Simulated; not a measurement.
I need a ranking of structure types by relaxed energy of Sr3Hg on several prototypes. Use the program, Python API. Use (first run): r2SCAN, PAW, cutoff 620 eV, Gaussian smearing of 0.1 eV.

`run_prototypes.py`:
```python
"""Relaxed energies of Sr3Hg in several structure types."""

import dft
import numpy as np
import pandas as pd
import spglib


def fe3al(a_site, b_site, a):
    return (
        dft.Lattice.fcc(a)
        .space_group(225)
        .atom(a_site, [0, 0, 0])
        .atom(b_site, [0.5, 0.5, 0.5])
        .atom(b_site, [0.25, 0.25, 0.25])
        .primitive()
    )


def reo3(first, second, a):
    return (
        dft.Lattice.cubic(a)
        .space_group(221)
        .atom(first, [0, 0, 0])
        .atom(second, [0.5, 0, 0])
    )


def cu3au(a_site, b_site, a):
    return (
        dft.Lattice.cubic(a)
        .space_group(221)
        .atom(a_site, [0, 0, 0])
        .atom(b_site, [0, 0.5, 0.5])
    )


def ground_state(name, crystal, relax=True):
    calc = crystal.calculation()
    calc = calc.functional("r2SCAN").basis(620)
    calc = calc.kpoints(spacing=0.27).occupations("gaussian", width=0.1)
    calc = calc.stress()
    calc = calc.band_table()
    if relax:
        calc = calc.relax(force_tolerance=0.01, max_steps=60, cell=True)
    return calc.run(threads=1)

def bulk_modulus(name, outcome, step=0.015):
    # B = -V dP/dV from the pressures of two uniformly scaled cells, atoms held at their fractions
    pressure = []
    for factor in (1 - step, 1.0, 1 + step):
        cell = dft.Crystal(lattice=dft.Lattice.of(outcome.lattice.cell_ang * factor ** (1 / 3)))
        for site in outcome.report["lattice"]["sites"]:
            cell = cell.atom(site["symbol"], site["position_frac"])
        pressure.append(np.trace(ground_state(name, cell, relax=False).report["stress_gpa"]) / 3)
    slope, bend = (pressure[0] - pressure[2]) / (2 * step), abs(pressure[0] + pressure[2] - 2 * pressure[1])
    # a jump of mesh or basis between the cells shows as a kink: no modulus then
    return float(slope) if bend < 12 * step**2 * abs(slope) + 0.15 and abs(pressure[1]) < 1.5 else float("nan")

def relaxed_twice(name, crystal):
    # the second pass draws mesh and plane waves anew for the relaxed cell
    first = ground_state(name, crystal)
    again = dft.Crystal(lattice=dft.Lattice.of(first.lattice.cell_ang))
    for site in first.report["lattice"]["sites"]:
        again = again.atom(site["symbol"], site["position_frac"])
    return ground_state(name, again)


def space_group(outcome):
    sites = outcome.report["lattice"]["sites"]
    kinds = sorted({site["symbol"] for site in sites})
    cell = (outcome.lattice.cell_ang, [site["position_frac"] for site in sites], [kinds.index(site["symbol"]) for site in sites])
    return spglib.get_spacegroup(cell, symprec=0.01)


def volume_per_atom(outcome):
    return abs(np.linalg.det(outcome.lattice.cell_ang)) / len(outcome.lattice.sites)

# starting lattice constants are rough guesses; the relaxation finds the rest
phases = {}
phases["Fe3Al"] = fe3al("Hg", "Sr", 8.75)
phases["ReO3"] = reo3("Hg", "Sr", 6.02)
phases["Cu3Au"] = cu3au("Hg", "Sr", 5.51)

done = {}
for name, crystal in phases.items():
    try:
        done[name] = relaxed_twice(name, crystal)
    except dft.NonConvergedError as error:
        print(name, "did not converge:", str(error)[:120])

energy = {name: o.report["energy_sigma0_ev"] / len(o.lattice.sites) for name, o in done.items()}
lowest = min(energy.values())
rows = [(name, len(o.lattice.sites), 1000 * (energy[name] - lowest), space_group(o), volume_per_atom(o), bulk_modulus(name, o)) for name, o in done.items()]
rows.sort(key=lambda row: row[2])
print(pd.DataFrame(rows, columns=["phase", "atoms", "dE (meV/atom)", "space group", "V (A^3/atom)", "B (GPa)"]).round(4).to_string(index=False))
print("order:", " < ".join(row[0] for row in rows))
```

```console
$ python run_prototypes.py
phase  atoms  dE (meV/atom) space group  V (A^3/atom)  B (GPa)
Cu3Au      4         0.0000 Pm-3m (221)       40.2265  15.5607
Fe3Al      4        49.8980 Fm-3m (225)       38.7490  17.2310
 ReO3      4        70.8388 Pm-3m (221)       64.5650  13.5249
order: Cu3Au < Fe3Al < ReO3
```

Pressure is positive in compression. Spin-orbit coupling, which matters for elements this heavy, is left out. The cells are built on prototypes, so most aren't the phase found in nature. Rows bear the name of their start, and a relaxation keeps or raises the symmetry. Differences under about 40 meV an atom lie within the error of mesh and functional. Finished in 5.3 min on 1 thread of Arm Neoverse V2, with other jobs on the host, peak memory 1.4 GiB.

(Lines on the test bed's own set-up are left out of the output.)
